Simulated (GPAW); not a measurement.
# BeS (F-43m): the Be K absorption edge

What does one-electron theory with a core hole give for the Be K edge of BeS (F-43m)?

Method: X-ray absorption from dipole matrix elements to empty bands, plane-wave PAW PBE, in GPAW 26.7.0.

The database entry behind the starting cell differs from later determinations by our own check (0.1 to 0.3 % short, probably kX units), so it need not match the best structure at ambient conditions.

## Step 1: The starting structure

It takes space group F-43m (No. 216, cubic). The conventional cell has a = 4.850 Å, b = 4.850 Å, c = 4.850 Å, α = 90.00°, β = 90.00°, γ = 90.00°. S has 4 Be at 2.10 Å nearest. Nearest to Be lie 4 S at 2.10 Å. Farther neighbours and most contacts between anions are not listed.

Structure file:

```cif
data_structure
_symmetry_space_group_name_H-M 'P 1'
_symmetry_Int_Tables_number 1
_cell_length_a 3.4295
_cell_length_b 3.4295
_cell_length_c 3.4295
_cell_angle_alpha 60.000
_cell_angle_beta 60.000
_cell_angle_gamma 60.000
_cell_volume 28.52
loop_
_atom_site_label
_atom_site_type_symbol
_atom_site_fract_x
_atom_site_fract_y
_atom_site_fract_z
_atom_site_occupancy
S1 S 0.75000 0.75000 0.75000 1
Be2 Be 0.00000 0.00000 0.00000 1
```

## Step 2: The field without a hole

A plain self-consistent run shows whether there is a gap, which decides the set-up of the core-hole run.

scf.py reads:

```python
import numpy as np
from ase import Atoms
from ase.parallel import parprint, paropen
from gpaw import GPAW, PW, FermiDirac, Mixer, MixerDif, setup_paths
from gpaw.test import gen
setup_paths.insert(0, '.')
gen('Be', name='nch1s', xcname='PBE', corehole=(1, 0, 0), write_xml=True)
from gpaw.mpi import world
world.barrier()

atoms = Atoms('SBe',
    cell=[[0, 2.425, 2.425],
     [2.425, 0, 2.425],
     [2.425, 2.425, 0]],
    scaled_positions=[[0.75, 0.75, 0.75],
     [0, 0, 0]],
    pbc=True)
atoms.calc = calc = GPAW(legacy_gpaw=True, mode=PW(430), xc='PBE', setups={1: 'nch1s'},
    kpts={'size': (9, 9, 9), 'gamma': True}, occupations=FermiDirac(0.05),
    charge=0, mixer=Mixer(0.1, 5, 50), maxiter=150,
    convergence={'density': 0.0001}, txt='scf.txt')
energy = atoms.get_potential_energy() + calc.get_reference_energy()
ef = calc.get_fermi_level()
out = dict(energy=energy, fermi=ef, forces=atoms.get_forces().tolist())
parprint(f'all-electron energy {energy:.4f} eV, Fermi level {ef:.4f} eV')
ev = np.array([[calc.get_eigenvalues(k, s) for k in range(len(calc.get_ibz_k_points()))] for s in range(calc.get_number_of_spins())])
out['homo'], out['lumo'], out['counts'] = ev[ev < ef].max(), ev[ev > ef].min(), sorted(set((ev < ef).sum((0, 2)).tolist()))
out['filled'] = (ev[:, 0] < ef).sum(1).tolist()
import json
with paropen('out.json', 'w') as f:
    json.dump(out, f)
```

On the command line:

```sh
> OMP_NUM_THREADS=1 mpirun -n 4 gpaw python scf.py
```

Numbers of over 12 decimals in the logs are rounded to 6 here.

What it wrote:

```text
Input parameters:
  convergence: {density: 0.0001}
  kpts: {gamma: True,
         size: (9, 9, 9)}
  maxiter: 150
  mixer: {backend: pulay,
          beta: 0.1,
          method: separate,
          nmaxold: 5,
          weight: 50}
  mode: {ecut: 430.0,
         name: pw}
  occupations: {fixmagmom: False,
                name: fermi-dirac,
                width: 0.05}
  setups: {1: nch1s}
  xc: PBE

Initialize ...

[... PAW data sets ...]

Reference energy: -11255.804924  # eV

Spin-paired calculation

[... convergence settings ...]
Symmetries present (total): 24
  [... symmetry matrices ...]

729 k-points: 9 x 9 x 9 Monkhorst-Pack grid
35 k-points in the irreducible part of the Brillouin zone
       k-points in crystal coordinates                weights
   0:     0.00000000    0.00000000    0.00000000          1/729
   1:     0.11111111    0.11111111    0.00000000          6/729
   2:     0.11111111    0.11111111    0.11111111          8/729
   3:     0.22222222    0.11111111    0.11111111         12/729
   4:     0.22222222    0.22222222    0.00000000          6/729
   5:     0.22222222    0.22222222    0.11111111         24/729
   6:     0.22222222    0.22222222    0.22222222          8/729
   7:     0.33333333    0.22222222    0.11111111         24/729
   8:     0.33333333    0.22222222    0.22222222         24/729
   9:     0.33333333    0.33333333   -0.33333333         12/729
          ...
  34:     0.44444444    0.44444444    0.44444444          8/729

Wave functions: Plane wave expansion
  Cutoff energy: 430.000 eV
  Number of coefficients (min, max): 561, 589
  Pulay-stress correction: 0.000000 eV/Ang^3 (de/decut=0.000000)
  Using FFTW library
  Wavefunction extrapolation:
    Improved wavefunction reuse through dual PAW basis

Occupation numbers: Fermi-Dirac:
  width: 0.0500  # eV

Eigensolver
   Davidson(niter=2)

Densities:
  Coarse grid: 18*18*18 grid
  Fine grid: 36*36*36 grid
  Total Charge: 0.000000

Density mixing:
  Method: separate
  Backend: pulay
  Linear mixing parameter: 0.1
  old densities: 5
  Width of damping distribution: 1.1
  Damping of long wavelength oscillations: 50

[... Hamiltonian set-up ...]
Number of atoms: 2
Number of atomic orbitals: 8
Number of bands in calculation: 8
Number of valence electrons: 8
Bands to converge: occupied

... initialized

Initializing position-dependent things.

Density initialized from atomic densities
Creating initial wave functions:
  8 bands from LCAO basis set

                   S

       Be

Atomic positions and initial magnetic moments

Positions:
   0 S      3.637500    3.637500    3.637500    ( 0.0000,  0.0000,  0.0000)
   1 Be     0.000000    0.000000    0.000000    ( 0.0000,  0.0000,  0.0000)

Unit cell:
           periodic     x           y           z      points  spacing
  1. axis:    yes    0.000000    2.425000    2.425000    18     0.1556
  2. axis:    yes    2.425000    0.000000    2.425000    18     0.1556
  3. axis:    yes    2.425000    2.425000    0.000000    18     0.1556

  Lengths:   3.429468   3.429468   3.429468
  Angles:   60.000000  60.000000  60.000000

Effective grid spacing dv^(1/3) = 0.1697

iter:   1   -10.059026
iter:   2   -10.034227   -1.93  -0.95
iter:   3    -9.988132   -1.55  -0.99
iter:   4    -9.963318   -3.39  -1.40
iter:   5    -9.954747   -2.42  -1.62
iter:   6    -9.950716   -3.41  -1.73
iter:   7    -9.949965   -4.22  -2.12
iter:   8    -9.949851c  -4.70  -2.67
iter:   9    -9.949854c  -5.86  -3.50
iter:  10    -9.949851c  -6.11  -3.32
iter:  11    -9.949851c  -8.01c -4.19c

Converged after 11 iterations.

Dipole moment: (3.389406, 3.389406, 3.389406) |e|*Ang

Energy contributions relative to reference atoms: (reference = -11255.804924)

Kinetic:        +11.296691
Potential:      -10.480826
External:        +0.000000
XC:             -10.792079
Entropy (-ST):   -0.000000
Local:           +0.026363
SIC:             +0.000000
--------------------------
Free energy:     -9.949851
Extrapolated:    -9.949851

Showing only first 2 kpts
 Kpt  Band  Eigenvalues  Occupancy
  0     2      4.67704    2.00000
  0     3      4.67704    2.00000
  0     4     10.32941    0.00000
  0     5     10.32941    0.00000

  1     2      4.19584    2.00000
  1     3      4.19584    2.00000
  1     4      9.94920    0.00000
  1     5     11.09581    0.00000

Fermi level: 5.92148

Gap: 3.203 eV
Transition (v -> c):
  (s=0, k=0, n=3, [0.00, 0.00, 0.00]) -> (s=0, k=30, n=4, [0.44, 0.44, 0.00])
Direct/indirect transitions are different
Direct gap: 5.652 eV
Transition at: (s=0, k=0, n=3, [0.00, 0.00, 0.00])

Forces in eV/Ang:
  0 S     0.00000    0.00000    0.00000
  1 Be    0.00000   -0.00000    0.00000
Scalar-relativistic atomic PBE calculation for Be (Beryllium, Z=4)
Core hole in 1s state (1s occupation: 2.0)
300 radial gridpoints.
|------------------------------------------------|
|------------------------------------------------|
[... the atom generator's iteration count ...]

Energy contributions:
-------------------------
Kinetic:      +14.566518
XC:            -2.719856
Potential:    -26.479692
-------------------------
Total:        -14.633030

state      eigenvalue         ekin         rmax
-----------------------------------------------
1s^2.0 :    -3.903212     6.718943        0.266
2s^2.0 :    -0.206149     0.564316        2.042
2p^0.0 :    -0.074159     0.360697        2.293
-----------------------------------------------
(units: Bohr and Hartree)

Generating PAW setup
Kinetic energy of the core from tauc = 13.440751
Cutoffs:
rc(s)=1.500
rc(p)=1.500
rc(d)=1.500
rc(vbar)=1.350
rc(comp)=1.500
rc(nct)=1.500

Kinetic energy of the core states: 13.437887
Charge: 0.0
Core electrons: 2.0
Valence electrons: 2.0
Pseudo-core charge: 0.139656
Shape function alpha=4.444
Pseudo-electron charge 2.135289
state    eigenvalue         norm
--------------------------------
2s(2) :    -0.206149     0.997817
*s    :     0.793851
2p(0) :    -0.074159     0.989811
*p    :     0.925841
*d    :     0.000000
--------------------------------

Diagonalizing with gridspacing h=0.050

state   all-electron     PAW
-------------------------------
2s:      -0.206149    -0.206219
2p:      -0.074159    -0.074241
*d:                    0.039245
*f:                    0.071379
-------------------------------
all-electron energy -11265.7548 eV, Fermi level 5.9215 eV
```

Run time: 3 s. Hardware: 4 MPI ranks of Arm Neoverse V2, shared host; peak memory 0.16 GiB.

The mesh shows a gap of 3.20 eV, so the hole is first treated in a charged cell, without the excited electron.

## Step 3: Spectrum without a core hole, Be atom 2

Without a hole the spectrum is the empty density of states of the right symmetry on the absorber, weighted by matrix elements. It needs only the small cell and serves as the baseline. The data set with a hole of occupation 0 only carries the core orbital.

The absorber has 4 S at 2.10 Å (tetrahedral, site symmetry -43m).

xas.py reads:

```python
import numpy as np
from ase import Atoms
from ase.parallel import parprint, paropen
from gpaw import GPAW, PW, FermiDirac, Mixer, MixerDif, setup_paths
from gpaw.test import gen
setup_paths.insert(0, '.')
gen('Be', name='nch1s', xcname='PBE', corehole=(1, 0, 0), write_xml=True)
from gpaw.mpi import world
world.barrier()

atoms = Atoms('SBe',
    cell=[[0, 2.425, 2.425],
     [2.425, 0, 2.425],
     [2.425, 2.425, 0]],
    scaled_positions=[[0.75, 0.75, 0.75],
     [0, 0, 0]],
    pbc=True)
atoms.calc = calc = GPAW(legacy_gpaw=True, mode=PW(430), xc='PBE', setups={1: 'nch1s'},
    kpts={'size': (9, 9, 9), 'gamma': True}, occupations=FermiDirac(0.02),
    charge=0, mixer=Mixer(0.1, 5, 50), maxiter=150,
    convergence={'density': 0.0001}, txt='scf.txt')
energy = atoms.get_potential_energy() + calc.get_reference_energy()
ef = calc.get_fermi_level()
out = dict(energy=energy, fermi=ef, forces=atoms.get_forces().tolist())
parprint(f'all-electron energy {energy:.4f} eV, Fermi level {ef:.4f} eV')
ev = np.array([[calc.get_eigenvalues(k, s) for k in range(len(calc.get_ibz_k_points()))] for s in range(calc.get_number_of_spins())])
out['homo'], out['lumo'], out['counts'] = ev[ev < ef].max(), ev[ev > ef].min(), sorted(set((ev < ef).sum((0, 2)).tolist()))
out['filled'] = (ev[:, 0] < ef).sum(1).tolist()

from ase.units import Ha
from gpaw.xas import dipole_matrix_elements
nb = int(calc.get_number_of_electrons() / 2) + 20
top = nb
nscf = calc.fixed_density(kpts={'size': (8, 8, 8), 'gamma': True},
    convergence={'eigenstates': 1.0}, txt='nscf.txt')
nscf.diagonalize_full_hamiltonian(nbands=nb)
cell = atoms.cell.array
ops = [cell.T @ U.T @ np.linalg.inv(cell.T) for U in nscf.wfs.kd.symmetry.op_scc]
filled = [4]  # bands filled in the ground state, by spin
E = np.arange(-25, 34, 0.1)
fwhm = np.interp(E, [4, 25], [0.9, 3.5])
Y, X, zero, highest = 0, 0, 1e9, 1e9
for spin in range(nscf.get_number_of_spins()):
    wfs = nscf.wfs
    A = dipole_matrix_elements(wfs.setups[1])
    eps = np.zeros((wfs.kd.nibzkpts, nb))
    d = np.zeros((3, A.shape[1], wfs.kd.nibzkpts, nb), complex)
    for kpt in wfs.kpt_u:
        if kpt.s == spin and 1 in kpt.P_ani:
            eps[kpt.k] = kpt.eps_n * Ha
            d[:, :, kpt.k] = (kpt.weight * wfs.nspins / 2) ** 0.5 * np.inner(A, kpt.P_ani[1])
    world.sum(eps)
    world.sum(d)
    T = np.einsum('amkn,bmkn->abkn', d, d.conj()).real
    T = sum(np.einsum('ai,ijkn,bj->abkn', R, T, R) for R in ops) / len(ops)
    empty = np.ones_like(eps, bool) & (np.arange(nb) >= filled[spin])
    zero, highest = min(zero, eps[empty].min()), min(highest, eps[:, top - 1].min())
    lines = [(eps, T, empty)] if spin == 0 else lines + [(eps, T, empty)]
for eps, T, empty in lines:
    f = np.einsum('aakn->akn', T).reshape(3, -1)
    x = eps.ravel() - zero
    w = np.interp(x, E, fwhm) / 2.35482
    g = np.exp(-0.5 * ((E[:, None] - x) / w) ** 2) / (w * (2 * np.pi) ** 0.5)
    Y = Y + (f * empty.ravel()) @ g.T
    X = X + (f * ~empty.ravel()) @ g.T
out.update(E=E.round(2).tolist(), xas=Y.tolist(), xes=X.tolist(), zero=zero, valid=highest - zero, nk=len(eps), nb=nb)
for i in range(0, len(E), 10):
    parprint(f'{E[i]:7.2f}', *(f'{v:10.3e}' for v in Y[:, i]))
import json
with paropen('out.json', 'w') as f:
    json.dump(out, f)
```

On the command line:

```sh
> OMP_NUM_THREADS=1 mpirun -n 4 gpaw python xas.py
```

What it wrote:

```text
Input parameters:
  convergence: {density: 0.0001}
  kpts: {gamma: True,
         size: (9, 9, 9)}
  maxiter: 150
  mixer: {backend: pulay,
          beta: 0.1,
          method: separate,
          nmaxold: 5,
          weight: 50}
  mode: {ecut: 430.0,
         name: pw}
  occupations: {fixmagmom: False,
                name: fermi-dirac,
                width: 0.02}
  setups: {1: nch1s}
  xc: PBE

Initialize ...

[...]
*p    :     0.925841
*d    :     0.000000
--------------------------------

Diagonalizing with gridspacing h=0.050

state   all-electron     PAW
-------------------------------
2s:      -0.206149    -0.206219
2p:      -0.074159    -0.074241
*d:                    0.039245
*f:                    0.071379
-------------------------------
all-electron energy -11265.7548 eV, Fermi level 5.8215 eV
[...]
32.00  8.810e-04  8.810e-04  8.810e-04
  33.00  7.136e-04  7.136e-04  7.136e-04
[key lines of the parts left out:]
Converged after 11 iterations.
Dipole moment: (3.389406, 3.389406, 3.389406) |e|*Ang
Free energy:     -9.949851
Fermi level: 5.82148
```

Wall time 6.9 s (4 MPI ranks); peak memory 0.2 GiB; 27 s of CPU time.

The Be K spectrum, Be atom 2, no core hole (energy from the lowest empty level; intensity scaled to a mean of 1 over the first 20 eV):

```csv
E (eV),intensity
-2.0,0.00
-1.5,0.00
-1.0,0.00
-0.5,0.01
0.0,0.04
0.5,0.12
1.0,0.24
1.5,0.45
2.0,0.78
2.5,1.27
3.0,1.48
3.5,1.69
4.0,1.62
4.5,1.14
5.0,0.89
5.5,1.24
6.0,1.34
6.5,0.86
7.0,0.65
7.5,0.99
8.0,1.26
8.5,1.14
9.0,0.85
9.5,0.66
10.0,0.67
10.5,0.84
11.0,1.05
11.5,1.18
12.0,1.24
12.5,1.25
13.0,1.26
13.5,1.25
14.0,1.23
14.5,1.17
15.0,1.10
15.5,1.04
16.0,1.01
16.5,1.01
17.0,1.00
17.5,0.98
18.0,0.93
18.5,0.89
19.0,0.87
19.5,0.84
20.0,0.80
20.5,0.75
21.0,0.69
21.5,0.63
22.0,0.58
22.5,0.55
23.0,0.54
23.5,0.55
24.0,0.56
24.5,0.58
25.0,0.61
25.5,0.64
26.0,0.67
26.5,0.69
27.0,0.69
27.5,0.68
28.0,0.66
28.5,0.63
29.0,0.61
29.5,0.61
30.0,0.62
30.5,0.65
31.0,0.68
```

Main maxima below 24 eV (height): 3.7 eV (1.74), 5.8 eV (1.38), 8.1 eV (1.26) and 13.2 eV (1.26). A K edge sees empty p states on the absorber.

The same matrix elements for filled bands give the Be K emission of Be atom 2 (ground-state approximation; energy from the lowest empty level, largest value 1):

| E (eV) | emission |
| --- | --- |
| -24.00 | 0.00 |
| -23.25 | 0.00 |
| -22.50 | 0.00 |
| -21.75 | 0.00 |
| -21.00 | 0.00 |
| -20.25 | 0.00 |
| -19.50 | 0.00 |
| -18.75 | 0.00 |
| -18.00 | 0.00 |
| -17.25 | 0.00 |
| -16.50 | 0.01 |
| -15.75 | 0.09 |
| -15.00 | 0.24 |
| -14.25 | 0.08 |
| -13.50 | 0.00 |
| -12.75 | 0.00 |
| -12.00 | 0.00 |
| -11.25 | 0.00 |
| -10.50 | 0.00 |
| -9.75 | 0.00 |
| -9.00 | 0.05 |
| -8.25 | 0.23 |
| -7.50 | 0.31 |
| -6.75 | 0.40 |
| -6.00 | 0.77 |
| -5.25 | 1.00 |
| -4.50 | 0.89 |
| -3.75 | 0.42 |
| -3.00 | 0.07 |
| -2.25 | 0.00 |
| -1.50 | 0.00 |
| -0.75 | 0.00 |
| 0.00 | 0.00 |
| 0.75 | 0.00 |
| 1.50 | 0.00 |
| 2.25 | 0.00 |
| 3.00 | 0.00 |

Emission maxima: -15.0 eV (0.24) and -5.2 eV (1.00).

## Step 4: Supercell without a hole, the energy reference

The photon energy needs a difference of total energies, so the cell and mesh of the coming hole run are first run without a hole.

Changes to scf.py since step 2:

```diff
@@ -10,11 +10,25 @@
 
-atoms = Atoms('SBe',
-    cell=[[0, 2.425, 2.425],
-     [2.425, 0, 2.425],
-     [2.425, 2.425, 0]],
-    scaled_positions=[[0.75, 0.75, 0.75],
-     [0, 0, 0]],
+atoms = Atoms('S8Be8',
+    cell=[[0, 4.85, 4.85],
+     [4.85, 0, 4.85],
+     [4.85, 4.85, 0]],
+    scaled_positions=[[0.375, 0.375, 0.375],
+     [0.375, 0.375, 0.875],
+     [0.375, 0.875, 0.375],
+     [0.875, 0.375, 0.375],
+     [0.375, 0.875, 0.875],
+     [0.875, 0.375, 0.875],
+     [0.875, 0.875, 0.375],
+     [0.875, 0.875, 0.875],
+     [0, 0, 0],
+     [0, 0, 0.5],
+     [0, 0.5, 0],
+     [0.5, 0, 0],
+     [0, 0.5, 0.5],
+     [0.5, 0, 0.5],
+     [0.5, 0.5, 0],
+     [0.5, 0.5, 0.5]],
     pbc=True)
-atoms.calc = calc = GPAW(legacy_gpaw=True, mode=PW(430), xc='PBE', setups={1: 'nch1s'},
-    kpts={'size': (9, 9, 9), 'gamma': True}, occupations=FermiDirac(0.05),
+atoms.calc = calc = GPAW(legacy_gpaw=True, mode=PW(430), xc='PBE', setups={8: 'nch1s'},
+    kpts={'size': (3, 3, 3), 'gamma': True}, occupations=FermiDirac(0.02),
     charge=0, mixer=Mixer(0.1, 5, 50), maxiter=150,
```

On the command line:

```sh
> OMP_NUM_THREADS=1 mpirun -n 4 gpaw python scf.py
```

What it wrote:

```text
Input parameters:
  convergence: {density: 0.0001}
  kpts: {gamma: True,
         size: (3, 3, 3)}
  maxiter: 150
  mixer: {backend: pulay,
          beta: 0.1,
          method: separate,
          nmaxold: 5,
          weight: 50}
  mode: {ecut: 430.0,
         name: pw}
  occupations: {fixmagmom: False,
                name: fermi-dirac,
                width: 0.02}
  setups: {8: nch1s}
  xc: PBE

Initialize ...

[...]
--------------------------------
2s(2) :    -0.206149     0.997817
*s    :     0.793851
2p(0) :    -0.074159     0.989811
*p    :     0.925841
*d    :     0.000000
--------------------------------

Diagonalizing with gridspacing h=0.050

state   all-electron     PAW
-------------------------------
2s:      -0.206149    -0.206219
2p:      -0.074159    -0.074241
*d:                    0.039245
*f:                    0.071379
-------------------------------
all-electron energy -90125.7550 eV, Fermi level 5.7859 eV
[key lines of the parts left out:]
Converged after 14 iterations.
Dipole moment: (27.116464, 27.116464, 27.116464) |e|*Ang
Free energy:    -79.315939
Fermi level: 5.78588
```

It took 9.6 s on 4 MPI ranks; peak memory 0.27 GiB; 38 s of CPU time.

Reference energy: -90125.755 eV with the cores included.

(Part 1 of 3 ends here.)

[Banner, clock and machine lines of the logs are left out without a mark of their own.]

[Logs are printed without paths, hosts, clocks, repeated set-up lines and the standing remarks that a program may print on its own settings, such as how far it seeks lower states.]

[Hosts, paths, dates, database ids (printed as entryN), source tags and the programs' standing remarks are cut or masked in the printed files.]

[Lists of maxima count a maximum above −3 eV only where it reaches 4 % of the highest in the window and stands out from its surroundings by 2 % of it (1.5 % where it reaches 55 %); shoulders and weaker maxima are passed over, and of the rest the first, up to two pre-edge ones and the few strongest are named.]
